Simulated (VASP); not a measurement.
# Si11Ge5 (R3m) in VASP: notebook, part 2 of 2

VASP 6.6.1. The steps go on from the part before.

### Step 3. Relaxation of cell and atoms, PBE

This run uses another cell than the first one, of 21.36 Å³/atom, 1.018 times its volume.

INCAR

```
ALGO = Normal ; EDIFF = 1E-7
EDIFFG = -0.005 ; ENCUT = 600
GGA = PE ; IBRION = 2
ISIF = 3 ; ISMEAR = 0
KPAR = 4 ; LASPH = True
LCHARG = False ; LREAL = False
LWAVE = False ; NELM = 80
NSW = 90 ; PREC = Accurate
SIGMA = 0.03
```

KPOINTS

```
k-points
0
Gamma
  6 6 5
```

POSCAR

```
Si11Ge5                                 
1.0
   -0.0000000000      5.5483486212      5.5483486212
    5.5493042066     -0.0009555854      5.5493042066
    5.5483486212      5.5483486212     -0.0000000000
  Si              Ge            
    11     5
Direct
     0.3780345756459793    0.3782752916596890    0.3718450663471659
     0.3766621535656446    0.8702651530954100    0.3764105397733009
     0.3766621535656446    0.8702651530954100    0.8766621535656446
     0.8718450663471659    0.3782752916596890    0.3718450663471659
     0.8718450663471659    0.3782752916596890    0.8780345756459792
     0.8764105397733011    0.8702651530954100    0.8766621535656446
     0.2544896793614647    0.7484679389408595    0.2485211908488379
     0.2485006422069690    0.7544980733790929    0.7485006422069690
     0.7484930584854279    0.2545208245437162    0.2484930584854279
     0.7485211908488379    0.7484679389408595    0.2485211908488379
     0.7485211908488379    0.7484679389408595    0.7544896793614647
     0.3733661816405402    0.3799014550783792    0.8733661816405405
     0.8750562754232579    0.8748311737302259    0.3750562754232580
     0.2483975885282927    0.2484077740602367    0.2547970488831779
     0.2483975885282927    0.2484077740602367    0.7483975885282927
     0.7547970488831780    0.2484077740602367    0.7483975885282927
```

Potentials or basis: VASP PAW PBE potentials, release 64 (Si, Ge_d).

Started as:

```console
$ cat potpaw_PBE.64/Si/POTCAR potpaw_PBE.64/Ge_d/POTCAR > POTCAR
$ mpirun -np 4 vasp_std > vasp.out
```

OUTCAR:

```text
EDIFF = 1E-7
   EDIFFG = -0.005
   ENCUT = 600
   GGA = PE
   IBRION = 2
   ISIF = 3
   ISMEAR = 0
   LASPH = True
   LREAL = False
   NELM = 80
   NSW = 90
   PREC = Accurate

 ion  position               nearest neighbor table
   1  0.378  0.378  0.372-   7 2.37   9 2.37  14 2.41  15 2.41
   2  0.377  0.870  0.376-   7 2.38  10 2.38   8 2.38  14 2.42
   3  0.377  0.870  0.877-   7 2.38  11 2.38   8 2.38  15 2.42
   4  0.872  0.378  0.372-  10 2.37   9 2.37  14 2.41  16 2.41
   5  0.872  0.378  0.878-  11 2.37   9 2.37  16 2.41  15 2.41
   6  0.876  0.870  0.877-  10 2.38  11 2.38   8 2.38  16 2.42
[... 8 lines left out ...]
  15  0.248  0.248  0.748-   1 2.41   5 2.41   3 2.42  12 2.44
  16  0.755  0.248  0.748-   5 2.41   4 2.41   6 2.42  12 2.44

  LATTYP: Found a trigonal (rhomboedric) cell.
 ALAT       =     7.8479013289
 COS(alpha) =     0.5001721917

  Lattice vectors:

 A1 = (   0.0009555854,  -5.5493042066,   5.5493042066)
 A2 = (   5.5493042066,  -5.5493042066,   0.0009555854)
 A3 = (   5.5493042066,  -0.0009555854,   5.5493042066)

Analysis of symmetry for initial positions (statically):
=====================================================================
 Subroutine PRICEL returns:
 Original cell was already a primitive cell.

 Routine SETGRP: Setting up the symmetry group for a
 trigonal (rhombohedral) supercell.

 Subroutine GETGRP returns: Found  6 space group operations
 (whereof  2 operations were pure point group operations)
 out of a pool of 12 trial point group operations.

The static configuration has the point symmetry C_1h.
 The point group associated with its full space group is C_3v.

Analysis of symmetry for dynamics (positions and initial velocities):
=====================================================================
 Subroutine PRICEL returns:
 Original cell was already a primitive cell.

 Routine SETGRP: Setting up the symmetry group for a
 trigonal (rhombohedral) supercell.

 Subroutine GETGRP returns: Found  6 space group operations
 (whereof  2 operations were pure point group operations)
 out of a pool of 12 trial point group operations.

The dynamic configuration has the point symmetry C_1h.
 The point group associated with its full space group is C_3v.

 Subroutine INISYM returns: Found  6 space group operations
 (whereof  2 operations are pure point group operations),
 and found     1 'primitive' translations

----------------------------------------------------------------------------------------

                                     Primitive cell

  volume of cell :     341.6909

  direct lattice vectors                    reciprocal lattice vectors
     0.000000000  5.548348621  5.548348621    -0.090109146  0.090109146  0.090124662
     5.549304207 -0.000955585  5.549304207     0.090093629 -0.090093629  0.090093629
     5.548348621  5.548348621  0.000000000     0.090124662  0.090109146 -0.090109146

  length of vectors
     7.846549869  7.847901329  7.846549869     0.156082578  0.156046743  0.156082578

  position of ions in fractional coordinates (direct lattice)
     0.378034576  0.378275292  0.371845066
     0.376662154  0.870265153  0.376410540
     0.376662154  0.870265153  0.876662154
     0.871845066  0.378275292  0.371845066
[... 105 lines left out ...]
  0.500000 -0.000000  0.200000      2.000000
 [... further k-points ...]
   k-points           NKPTS =     92   k-points in BZ     NKDIM =     92   number of bands    NBANDS=     68
   number of dos      NEDOS =    301   number of ions     NIONS =     16
   total plane-waves  NPLWV = 262144
   dimension x,y,z NGX =    64 NGY =   64 NGZ =   64
   dimension x,y,z NGXF=   128 NGYF=  128 NGZF=  128
   ions per type =              11   5
   NGX,Y,Z   is equivalent  to a cutoff of  13.56, 13.56, 13.56 a.u.
   NGXF,Y,Z  is equivalent  to a cutoff of  27.12, 27.11, 27.12 a.u.
 SYSTEM =  unknown system
   PREC   = accura    normal or accurate (medium, high low for compatibility)
   ISTART =      0    job   : 0-new  1-cont  2-samecut
   ICHARG =      2    charge: 1-file 2-atom 10-const
   ISPIN  =      1    spin polarized calculation?
   LNONCOLLINEAR =      F non collinear calculations
   LSORBIT =      F    spin-orbit coupling
   LASPH  =      T    aspherical Exc in radial PAW
   ENCUT  =  600.0 eV  44.10 Ry    6.64 a.u.  15.67 15.67 15.67*2*pi/ulx,y,z
   NELM   =     80;   NELMIN=  2; NELMDL= -5     # of ELM steps
   EDIFF  = 0.1E-06   stopping-criterion for ELM
   LREAL  =      F    real-space projection
   EDIFFG = -.5E-02   stopping-criterion for IOM
   NSW    =     90    number of steps for IOM
   IBRION =      2    ionic relax: 0-MD 1-quasi-New 2-CG
   NFREE  =      1    steps in history (QN), initial steepest desc. (CG)
   ISIF   =      3    stress and relaxation
   ISYM   =      2    0-nonsym 1-usesym 2-fastsym
   POTIM  = 0.5000    time-step for ionic-motion
   TEBEG  =    0.0;   TEEND  =   0.0 temperature during run
   PSTRESS=    0.0 pullay stress
   NELECT =     114.0000    total number of electrons
   NUPDOWN=      -1.0000    fix difference up-down
   EMIN   =  10.00;   EMAX   =-10.00  energy-range for DOS
   EFERMI =   0.00;   METHOD = LEGACY
   ISMEAR =     0;   SIGMA  =   0.03  broadening in eV -4-tet -1-fermi 0-gaus
   EFERMI_NEDOS =   21; number of points for ismear=-14 and -15
   IALGO  =     38    algorithm
   IMIX   =      4    mixing-type and parameters
     AMIX     =   0.40;   BMIX     =  1.00
     AMIX_MAG =   1.60;   BMIX_MAG =  1.00
  volume/ion in A,a.u.               =      21.36       144.12
  Fermi-wavevector in a.u.,A,eV,Ry     =   1.135443  2.145676 17.541048  1.289231
  Thomas-Fermi vector in A             =   2.272148
   LORBIT       =      0    0 simple, 1 ext, 2 COOP (PROOUT), +10 PAW based schemes
   GGA     = PE    functional components
   LHFCALC =     F    Hartree Fock is set to
   AEXX    =    0.0000 exact exchange contribution
   IVDW    =     0    specifies the selected vdW correction
   LEPSILON=     F    determine dielectric tensor
   LRPA    =     F    only Hartree local field effects (RPA)
 conjugate gradient relaxation of ions
 non-spin polarized calculation
 Gauss-broadening in eV      SIGMA  =   0.03
  energy-cutoff  :      600.00
  volume of cell :      341.69
 maximum number of plane-waves:     11527
 NGX is ok and might be reduce to    64
   NGX = 31   NGY = 31   NGZ = 31

 number of electron     114.0000001 magnetization

 Free energy of the ion-electron system (eV)
  ---------------------------------------------------
  ext. energy  EPLUGINS =         0.00000000
  ---------------------------------------------------
  free energy    TOTEN  =       -82.01801489 eV

  energy without entropy =      -82.01801489  energy(sigma->0) =      -82.01801489

 E-fermi :   5.5078     XC(G=0):  -9.4864

 val. band max:        5.3181870665   @ k =   0.0000   0.0000   0.0000
 cond. band min:       5.6783422306   @ k =   0.0000   0.0000   0.0000
 fundamental gap:      0.3601551641
 Fermi energy:         5.5078303060

 k-point     1 :       0.0000    0.0000    0.0000
  band No.  band energies     occupation
      1     -19.0672      2.00000
      2     -19.0672      2.00000
      3     -19.0051      2.00000
      4     -18.9979      2.00000
      5     -18.9979      2.00000
      6     -18.9978      2.00000
[... 1693 lines left out ...]
     67       8.3870      0.00000
     68       8.8897      0.00000

 [... further k-points ...]

------------------------ aborting loop because EDIFF is reached ----------------------------------------

  FORCE on cell =-STRESS in cart. coord.  units (eV):
  Direction    XX          YY          ZZ          XY          YZ          ZX
  --------------------------------------------------------------------------------------
  -------------------------------------------------------------------------------------
  Total       -0.0397063     -0.0397063     -0.0397063      0.0055239      0.0055239     -0.0055239
  in kB       -0.1861816     -0.1861816     -0.1861816      0.0259012      0.0259012     -0.0259012
  external PRESSURE =      -0.1861816 kB  Pullay stress =       0.0000000 kB

 VOLUME and BASIS-vectors are now :
 -----------------------------------------------------------------------------
  energy-cutoff  :      600.00
  volume of cell :      341.69
      direct lattice vectors                 reciprocal lattice vectors
     0.000000000  5.548348621  5.548348621    -0.090109146  0.090109146  0.090124662
     5.549304207 -0.000955585  5.549304207     0.090093629 -0.090093629  0.090093629
     5.548348621  5.548348621  0.000000000     0.090124662  0.090109146 -0.090109146

 POSITION                                       TOTAL-FORCE (eV/Angst)
 -----------------------------------------------------------------------------------
      4.16229      4.16023      4.19663         0.000466     -0.000466      0.003358
      6.91782      4.17748      6.91922        -0.000969      0.001197     -0.001197
      9.69339      6.95305      6.91922        -0.001197      0.000969     -0.001197
      4.16229      6.90006      6.93647         0.000466     -0.003358      0.000466
      6.97081      9.70858      6.93647         0.003358     -0.000466      0.000466
      9.69339      9.72583      9.69200        -0.001197      0.001197     -0.000969
[... 8 lines left out ...]
      5.53086      5.53033      2.75669        -0.002187     -0.001110     -0.002187
      5.53086      8.34001      5.56637        -0.002187      0.002187      0.001110
 -----------------------------------------------------------------------------------
    total drift:                               -0.000042      0.000055     -0.000042

  FREE ENERGIE OF THE ION-ELECTRON SYSTEM (eV)
  ---------------------------------------------------
  free  energy   TOTEN  =       -82.0180148858 eV

  energy  without entropy=      -82.0180148858  energy(sigma->0) =      -82.01801489

 reached required accuracy - stopping structural energy minimisation
```

It took 10 min on 4 MPI ranks of Intel Xeon 6975P-C (Granite Rapids), shared host; peak memory 1.9 GiB.

What came out:

* Free energy: -82.0180 eV
* Pressure after relaxing: 0.0 GPa
* Largest force after relaxing: 0.004 eV/Å
* Band gap on the k mesh: 0.36 eV, direct

Forces on the atoms (eV/Å):
```
Si   0.000  0.000  0.003
Si  -0.001  0.001 -0.001
Si  -0.001  0.001 -0.001
Si   0.000 -0.003  0.000
Si   0.003  0.000  0.000
Si  -0.001  0.001 -0.001
Si  -0.002  0.002  0.001
Si   0.001 -0.001  0.001
Si   0.002 -0.002  0.002
Si  -0.002 -0.001 -0.002
Si   0.001  0.002 -0.002
Ge   0.002 -0.002  0.002
Ge   0.000  0.000  0.000
Ge   0.001  0.002 -0.002
Ge  -0.002 -0.001 -0.002
Ge  -0.002  0.002  0.001
```

Final structure:
```
CELL_PARAMETERS angstrom
0.00000 5.54835 5.54835
5.54930 -0.00096 5.54930
5.54835 5.54835 0.00000
ATOMIC_POSITIONS crystal
Si 0.37803 0.37828 0.37185
Si 0.37666 0.87027 0.37641
Si 0.37666 0.87027 0.87666
Si 0.87184 0.37828 0.37185
Si 0.87184 0.37828 0.87803
Si 0.87641 0.87027 0.87666
Si 0.25449 0.74847 0.24852
Si 0.24850 0.75450 0.74850
Si 0.74849 0.25452 0.24849
Si 0.74852 0.74847 0.24852
Si 0.74852 0.74847 0.75449
Ge 0.37337 0.37990 0.87337
Ge 0.87506 0.87483 0.37506
Ge 0.24840 0.24841 0.25480
Ge 0.24840 0.24841 0.74840
Ge 0.75480 0.24841 0.74840
```

Caveat: the relaxation stopped at its first step, so nothing moved; an odd mesh through Γ misses points on the zone boundary, where band edges often lie.
